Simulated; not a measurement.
# LaSn₂Au₂: reading a single point

```xyz
10
Lattice="4.7912 0.0210 0.0095 0.0210 4.9333 -0.0076 0.0221 -0.0178 11.5803" Properties=species:S:1:pos:R:3 pbc="T T T"
La    1.4094    1.3584    8.3905
La    3.7863    3.5986    2.7998
Au    1.0527    1.3477    1.4763
Au    3.4338    3.7121   10.2809
Au    3.5117    0.9447    5.8704
Au    1.1506    3.7222    5.9880
Sn    1.3173    1.1776    4.5102
Sn    3.4146    3.7937    7.2547
Sn    3.8118    1.3364    0.0391
Sn    1.1098    3.4735   11.3905
```

Level: r2SCAN, no spin polarisation; 500 eV; 4×4×2 (shifted by 0.5, 0, 0.5 steps) mesh; fermi-dirac occupations (width 0.1 eV); the program, fixed geometry.

**Contacts.** Au–Sn at 2.49 Å: least valence density 0.55 e/Å³ and ELF 0.35 there. Sn–Sn at 3.01 Å: least valence density 0.23 e/Å³ and ELF 0.34 there. La–Au at 3.31 Å: least valence density 0.16 e/Å³ and ELF 0.15 there. These are pseudo-fields; inside the PAW spheres they differ from the all-electron ones.
**At the Fermi level.** It is a metal, with about 4.5 states/eV a cell as the mean within 0.25 eV of the Fermi level, mostly Sn p (38 %) and La d (29 %).
**Forces.** The largest is on Sn8: 2.86 eV/Å, components (1.34, -1.77, 1.81). It makes 147° with the line to a nearest neighbour, Au5 at 2.51 Å, pointing away from it.
**Stress.** The pressure is -2.3 GPa (compression positive), so with the atoms held at these fractions the cell would first shrink; the forces are large, so a full relaxation may end otherwise. The principal stresses -6.6, -1.5, 1.4 GPa differ, so its shape would change too.

Origin: a known structure type with other elements, at an estimated volume, so it need not be a known compound. Caveats: the k mesh is coarse if the cell is a metal; atoms or cell far from equilibrium; f levels without a U or exact exchange are poorly placed.

The run behind this (10 atoms in its input) needed 2 min of wall time on one thread (processor not recorded). The program was a development build.
